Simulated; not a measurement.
Structure: a free-standing 2H monolayer of CdF2, at its r2SCAN minimum. The sheet's in-plane cell has a = 3.284 Å, b = 3.284 Å (γ = 120.0°), and its outermost atoms lie 2.47 Å apart along the normal. Around Cd lie 6 F at 2.26 Å; around F lie 3 Cd at 2.26 Å.

The questions ask for values computed with an electronic-structure code on this geometry. These are computed values for a non-magnetic cell that may be hypothetical; none is a measurement.

Given (12×12×1 mesh): With PBE the valence top lies at M–K (0.60 of the way from M) and the conduction bottom at Γ, 3.08 eV higher; the smallest vertical gap, at Γ, is 3.52 eV.

Question: Estimate the gap with PBE+SOC on 12×12×1.

Answer: With PBE+SOC the valence top lies at K and the conduction bottom at Γ, 3.08 eV higher; the smallest vertical gap, at Γ, is 3.47 eV. The gap differs by 0.00 eV from PBE's.

Question: What does r2SCAN give for the gap (12×12×1 mesh)?

Answer: The r2SCAN gap is indirect, 3.66 eV (k = (0.188, 0.396, 0) to Γ), below the direct gap of 4.10 eV at Γ. The gap differs by +0.58 eV from PBE's.

Question: How does the gap change from PBE to HSE06 (6×6×1)?

Answer: With HSE06 the valence top lies at k = (0.188, 0.396, 0) and the conduction bottom at Γ, 5.05 eV higher; the smallest vertical gap, at Γ, is 5.46 eV. The gap differs by +1.97 eV from PBE's.

Question: Estimate the gap with PBE0 on 6×6×1.

Answer: The PBE0 gap is indirect, 5.81 eV (k = (0.188, 0.396, 0) to Γ), below the direct gap of 6.23 eV at Γ. The gap differs by +2.73 eV from PBE's.

Question: Order these levels by the gap that they give, smallest first.
A. LDA
B. PBE
C. PBE0
D. HSE06
E. r2SCAN
F. r2SCAN0

Answer: A (2.90 eV), B (3.08 eV), E (3.66 eV), D (5.05 eV), C (5.81 eV), F (6.22 eV).

Question: What do these levels agree on?

Answer: r2SCAN covers 29 % of the step from PBE to HSE06. Spin-orbit coupling moves the least or the direct gap by up to 0.05 eV, so it can be left out where a tenth of an eV counts. All these functionals give a gap of the same kind, indirect.

Only the levels marked +SOC include spin-orbit coupling.

Where an edge lies off the special points, it is a point of the mesh or the k point where a search put PBE's edge or least direct gap, reused for the other functionals, whose own edges may lie a little apart.

Coordinates of k points refer to the reciprocal vectors of the primitive cell of the runs.

The meshes of the hybrids are coarse, so their gaps aren't converged to the digits shown.

Set aside, since their points miss a band edge that the other levels read or their mesh is too coarse: LC-ωPBE.

Cost: 10 timed runs behind this (inputs of 3 atoms) took 5.2 to 49 s of wall time each (median 17 s), on 2 threads of AMD EPYC 7R13 (Zen 3), plus one NVIDIA H100 GPU for 7 of the runs. Among them: LDA single point, 5.2 s on 2 threads; PBE band structure, 6.8 s on 2 threads; r2SCAN single point, 13 s on 2 threads; r2SCAN0 single point, 22 s on one NVIDIA H100 GPU, with 2 threads; HSE06 single point, 34 s on one NVIDIA H100 GPU, with 2 threads; PBE0 single point, 39 s on one NVIDIA H100 GPU, with 2 threads. The times give a sense of scale, and aren't a controlled comparison. The hosts were shared, and the program was a development build.
